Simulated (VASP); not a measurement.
VASP inputs for GaSb (strained zincblende)

INCAR

```
ISMEAR = -1
SIGMA = 0.02
NSW = 0
LASPH = .TRUE.
IBRION = -1
PREC = Accurate
LREAL = .FALSE.
ISIF = 2
LWAVE = .FALSE.
LCHARG = .FALSE.
NELM = 120
GGA = PE
EDIFF = 1E-7
NBANDS = 16
ENCUT = 520
```

KPOINTS

```
KPOINTS created by Atomic Simulation Environment
0
Gamma
8 8 8
0 0 0
```

KPOINTS_OPT

```
special points
6
Reciprocal
0.0000000000 0.0000000000 0.0000000000 1
-0.5000000000 -0.5000000000 0.0000000000 1
-0.3750000000 -0.3750000000 0.2500000000 1
-0.3750000000 0.0000000000 0.3750000000 1
0.0000000000 0.0000000000 0.5000000000 1
-0.5000000000 -0.2500000000 0.2500000000 1
```

POSCAR

```
Ga Sb
 1.0000000000000000
     0.0645878467000000    3.1304666458999999    3.1304666458999999
     3.1304666458999999    0.0645878467000000    3.1304666458999999
     3.1304666458999999    3.1304666458999999    0.0645878467000000
 Ga  Sb
   1   1
Cartesian
  0.0074339788605308  0.0074339788605308  0.0074339788605308
  1.5739463057644691  1.5739463057644691  1.5739463057644696
```

VASP ran with the recommended PBE PAW datasets (18 valence electrons in the cell).

Task: What does this run give?

Result: gap between bands v and c 0.00 eV; least direct gap 0.00 eV; pressure 0.5 GPa; largest force 0.03 eV/Å.

Band v is the last that the valence electrons fill when counted band by band, and c is the next. Levels in eV from the top of v:

```csv
point,v−1,v,c,c+1
Γ,-0.16,0.00,0.00,2.57
X,-2.61,-2.41,0.83,1.29
K,-3.47,-2.24,1.24,3.96
L,-1.25,-1.16,0.17,3.59
W,-3.25,-3.03,3.41,4.16
```

Cost: the PBE single point behind this (2 atoms in its input) took 26 s on one MPI rank of Intel Xeon 6975P-C. Launch command: `mpirun -np 1 vasp_std`. The host was shared with other jobs.
